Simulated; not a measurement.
# ThSiO4 — O-17 NMR of the central transition

Cell: a structure deposited in the COD, ions relaxed with PBE at fixed cell.

```cif
data_ThSiO4
_symmetry_space_group_name_H-M 'I4_1/amd:1'
_symmetry_Int_Tables_number 141
_cell_length_a 7.1420
_cell_length_b 7.1420
_cell_length_c 6.3270
_cell_angle_alpha 90.000
_cell_angle_beta 90.000
_cell_angle_gamma 90.000
loop_
_atom_site_label
_atom_site_type_symbol
_atom_site_symmetry_multiplicity
_atom_site_Wyckoff_symbol
_atom_site_fract_x
_atom_site_fract_y
_atom_site_fract_z
Th Th 4 a 0.0000 0.0000 0.0000
Si Si 4 b 0.0000 0.0000 0.5000
O O 16 h 0.0000 0.1775 0.3342
```

One atom of each set is listed; the run and its k-mesh use a cell of 12 atoms with edges of 5.96, 5.96, 5.96 Å.

All values are calculated (DFT, r2SCAN, plane waves and PAW, scalar-relativistic, 500 eV cutoff, Γ-centred 5×5×5 k-points, Fermi–Dirac smearing 0.02 eV), not measured.

O-17 has I = 5/2 and Q = -25.58 mb (Pyykkö 2018); at 14.1 T its Larmor frequency is ν₀ = 81.4 MHz. Only the quadrupole interaction is simulated: positions count from each site's isotropic chemical shift, and J coupling is left out, as are shift anisotropy and dipolar coupling, which fast spinning averages.

Q: Give C_Q, η, the quadrupolar product P_Q = |C_Q|(1 + η²/3)^½, the second-order isotropic shift and the breadth of the pattern (fast magic-angle spinning) for each O site.

A: 

| site | first shell | C_Q (MHz) | η | P_Q (MHz) | δ_QIS (ppm) | breadth (kHz) |
| --- | --- | --- | --- | --- | --- | --- |
| O | 1 Si at 1.65 Å; also 2 Th at 2.36–2.47 Å | -3.12 | 0.15 | 3.13 | -8.89 | 1.62 |

δ_QIS = −(ν_Q²/30ν₀²)[I(I+1) − 3/4](1 + η²/3) × 10⁶ ppm with ν_Q = 3|C_Q|/[2I(2I−1)]; it falls as 1/B₀² in ppm, and the breadth as 1/B₀ in kHz.

At O V_zz points along its bond to Si (within 6°).

The largest force is 0.4 eV/Å, so the atoms aren't at the calculated equilibrium and relaxing them would move these values. The database entry as given showed forces above 3 eV/Å or a pressure above 30 GPa, though relaxing it moves no atom far.

Cost: the run behind this (12 atoms in its input) took 38 s (wall time) on one thread of AMD EPYC 7R43 (Zen 3). Launch command: `dft run input.yaml --threads 1 --pin off --max-ram 3072MiB --backend cpu --events-out ev --progress --plain --runs-dir out`. The host was shared with other jobs. The program was a development build.
